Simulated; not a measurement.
A relaxation computed with an electronic-structure code, from input to last step.

```yaml
crystal:
  lattice:
    - [3.912638481, 0.0, 0.0]
    - [0.0, 3.912638481, 0.0]
    - [0.0, 0.0, 3.912638481]
  atoms:
    - { symbol: Co, position: [0.25, 0.25, 0.25], spin: 0.73 }
    - { symbol: Co, position: [0.25, 0.75, 0.75], spin: 0.73 }
    - { symbol: Co, position: [0.75, 0.75, 0.25], spin: 0.73 }
    - { symbol: Co, position: [0.75, 0.25, 0.75], spin: 0.73 }
    - { symbol: C, position: [0.0, 0.0, 0.0] }
    - { symbol: C, position: [0.5, 0.5, 0.5] }
basis:
  ecutwfc: 420
kpoints:
  mp_grid: { grid: [4, 4, 4] }
hamiltonian:
  xc: pbe
scf:
  occupations: { method: gaussian, width: 0.1 }
  lower_state_search: "off"
output:
  forces: true
  stress: true
  eigenvalues: true
  populations: true
magnetization:
  spin_polarized: true
relax:
  adjacent_minimum: "off"
  f_tol: 0.04
  max_steps: 70
  cell: { stress_tol: 0.4 }
```

```bash
dft run input.yaml --threads 1 --pin off --max-ram 2560MiB --backend cpu --events-out ev --progress --plain --runs-dir out
```

Computed with an electronic-structure code, DFT PBE, scalar-relativistic, plane waves, PAW.

Of 7 frames 7 are shown, positions in Å and forces in eV/Å; the SCF threshold varies from step to step. Steps run on the plane waves of an earlier cell, with a Pulay correction in the pressure. The basis is chosen afresh for the last frame, the zero of the energies, and at times for earlier ones too; energy and pressure step there, also at an unchanged geometry. Here that happened at step 5 (-7 meV/atom, 1.1 GPa); the frames before carry an error of that size.

```xyz
6
Lattice="3.9126 0.0000 0.0000 0.0000 3.9126 0.0000 0.0000 0.0000 3.9126" Properties=species:S:1:pos:R:3:forces:R:3 pbc="T T T" step=1 free_energy_over_end_meV_per_atom=120.91 pressure_GPa=30.05
Co    0.9782    0.9782    0.9782    0.0000    0.0000    0.0000
Co    0.9782    2.9345    2.9345    0.0000    0.0000    0.0000
Co    2.9345    2.9345    0.9782    0.0000    0.0000    0.0000
Co    2.9345    0.9782    2.9345    0.0000    0.0000    0.0000
C     0.0000    0.0000    0.0000    0.0000    0.0000    0.0000
C     1.9563    1.9563    1.9563    0.0000    0.0000    0.0000
6
Lattice="3.9867 0.0000 0.0000 0.0000 3.9867 0.0000 0.0000 0.0000 3.9867" Properties=species:S:1:pos:R:3:forces:R:3 pbc="T T T" step=2 free_energy_over_end_meV_per_atom=41.36 pressure_GPa=15.36
Co    0.9967    0.9967    0.9967    0.0000    0.0000    0.0000
Co    0.9967    2.9900    2.9900    0.0000    0.0000    0.0000
Co    2.9900    2.9900    0.9967    0.0000    0.0000    0.0000
Co    2.9900    0.9967    2.9900    0.0000    0.0000    0.0000
C     0.0000    0.0000    0.0000    0.0000    0.0000    0.0000
C     1.9934    1.9934    1.9934    0.0000    0.0000    0.0000
6
Lattice="4.0704 0.0000 0.0000 0.0000 4.0704 0.0000 0.0000 0.0000 4.0704" Properties=species:S:1:pos:R:3:forces:R:3 pbc="T T T" step=3 free_energy_over_end_meV_per_atom=7.30 pressure_GPa=1.93
Co    1.0176    1.0176    1.0176    0.0000    0.0000    0.0000
Co    1.0176    3.0528    3.0528    0.0000    0.0000    0.0000
Co    3.0528    3.0528    1.0176    0.0000    0.0000    0.0000
Co    3.0528    1.0176    3.0528    0.0000    0.0000    0.0000
C     0.0000    0.0000    0.0000    0.0000    0.0000    0.0000
C     2.0352    2.0352    2.0352    0.0000    0.0000    0.0000
6
Lattice="4.0844 0.0000 0.0000 0.0000 4.0844 0.0000 0.0000 0.0000 4.0844" Properties=species:S:1:pos:R:3:forces:R:3 pbc="T T T" step=4 free_energy_over_end_meV_per_atom=6.86 pressure_GPa=-0.07
Co    1.0211    1.0211    1.0211    0.0000    0.0000    0.0000
Co    1.0211    3.0633    3.0633    0.0000    0.0000    0.0000
Co    3.0633    3.0633    1.0211    0.0000    0.0000    0.0000
Co    3.0633    1.0211    3.0633    0.0000    0.0000    0.0000
C     0.0000    0.0000    0.0000    0.0000    0.0000    0.0000
C     2.0422    2.0422    2.0422    0.0000    0.0000    0.0000
6
Lattice="4.0844 0.0000 0.0000 0.0000 4.0844 0.0000 0.0000 0.0000 4.0844" Properties=species:S:1:pos:R:3:forces:R:3 pbc="T T T" step=5 free_energy_over_end_meV_per_atom=0.24 pressure_GPa=1.04
Co    1.0211    1.0211    1.0211    0.0000    0.0000    0.0000
Co    1.0211    3.0633    3.0633    0.0000    0.0000    0.0000
Co    3.0633    3.0633    1.0211    0.0000    0.0000    0.0000
Co    3.0633    1.0211    3.0633    0.0000    0.0000    0.0000
C     0.0000    0.0000    0.0000    0.0000    0.0000    0.0000
C     2.0422    2.0422    2.0422    0.0000    0.0000    0.0000
6
Lattice="4.0918 0.0000 0.0000 0.0000 4.0918 0.0000 0.0000 0.0000 4.0918" Properties=species:S:1:pos:R:3:forces:R:3 pbc="T T T" step=6 free_energy_over_end_meV_per_atom=0.14 pressure_GPa=0.11
Co    1.0229    1.0229    1.0229    0.0000    0.0000    0.0000
Co    1.0229    3.0688    3.0688    0.0000    0.0000    0.0000
Co    3.0688    3.0688    1.0229    0.0000    0.0000    0.0000
Co    3.0688    1.0229    3.0688    0.0000    0.0000    0.0000
C     0.0000    0.0000    0.0000    0.0000    0.0000    0.0000
C     2.0459    2.0459    2.0459    0.0000    0.0000    0.0000
6
Lattice="4.0918 0.0000 0.0000 0.0000 4.0918 0.0000 0.0000 0.0000 4.0918" Properties=species:S:1:pos:R:3:forces:R:3 pbc="T T T" step=7 free_energy_over_end_meV_per_atom=0.00 pressure_GPa=0.11
Co    1.0229    1.0229    1.0229    0.0000    0.0000    0.0000
Co    1.0229    3.0688    3.0688    0.0000    0.0000    0.0000
Co    3.0688    3.0688    1.0229    0.0000    0.0000    0.0000
Co    3.0688    1.0229    3.0688    0.0000    0.0000    0.0000
C     0.0000    0.0000    0.0000    0.0000    0.0000    0.0000
C     2.0459    2.0459    2.0459    0.0000    0.0000    0.0000
```

The start puts this composition into another compound's structure type, which needn't suit it. At the end the space group is Pn-3m (tolerance 0.05 Å).

The run took 33 s on 1 thread of Intel(R) Xeon(R) Platinum 8375C CPU @ 2.90GHz (Ice Lake), with other jobs on the host, peak memory 0.42 GiB.

The k mesh is coarse.